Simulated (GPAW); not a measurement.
The system is CuO.

```
Cu O
1.0
     3.42205    0.00000    0.00000
     0.00000    3.42205    0.00000
     0.00000    0.00000    4.26046
Cu O
2 2
Direct
  0.00000 0.50000 0.00000
  0.50000 0.00000 0.50000
  0.00000 0.00000 0.25000
  0.00000 0.00000 0.75000
```

Measurements of this composition are mostly on another form, of space group No. 15.

```yaml
Program: GPAW 26.7.0
Task: relaxation of cell and atoms
Functional: mBEEF
Potentials_or_basis: GPAW PAW data sets (gpaw-data 1.2.1)
Cutoff: 800 eV
Basis: pw
k_mesh: 6 × 6 × 5
Occupations: fermi-dirac, width 0.05 eV
Spin: no spin polarisation
```

At the start: pressure -3.4 GPa; volume 12.47 Å³/atom.

Q: How do energy, volume and symmetry change on relaxing?

A: Over 10 steps the energy falls by 415.3 meV/atom and the volume is 11.09 Å³/atom (-11.1 %); space group P4_2/mmc (No. 131, to 0.05 Å).

Step by step:
```csv
step,energy change (eV),largest force (eV/Å),pressure (GPa),volume (Å³)
1,0.0000,0.0000,-3.36,49.89
2,-0.0886,0.0000,-3.43,49.75
3,-0.7601,0.0000,-3.80,48.62
4,-1.2803,0.0000,-3.79,47.46
5,-1.5825,0.0009,-3.33,46.26
6,-1.6577,0.0077,-2.72,45.21
7,-1.6586,0.0054,-2.39,45.07
8,-1.6607,0.0056,-0.75,44.52
9,-1.6610,0.0080,-0.11,44.37
10,-1.6611,0.0056,0.02,44.37
```

Final structure:
```
CELL_PARAMETERS angstrom
2.93254 0.00000 0.00000
0.00000 2.93262 0.00000
0.00000 0.00000 5.15881
ATOMIC_POSITIONS crystal
Cu 0.00000 0.50000 0.00000
Cu 0.50000 0.00000 0.50000
O 0.00000 0.00000 0.24984
O 0.00000 0.00000 0.75016
```

Caveat: with this Cu data set, volumes or pressures lay over 1.5 % or 2 GPa off other programs in two to four cells of ten; the real-space grid changes only in steps as the cell moves; the PAW data sets were made with another functional, which shifts forces and pressure a little; the run has no spin polarisation.

Timing: the mBEEF cell relaxation behind this (4 atoms in its input) took 16 min of wall time on one thread of AMD EPYC 9R45 (Zen 5). The host was shared with other jobs, which can slow a run.
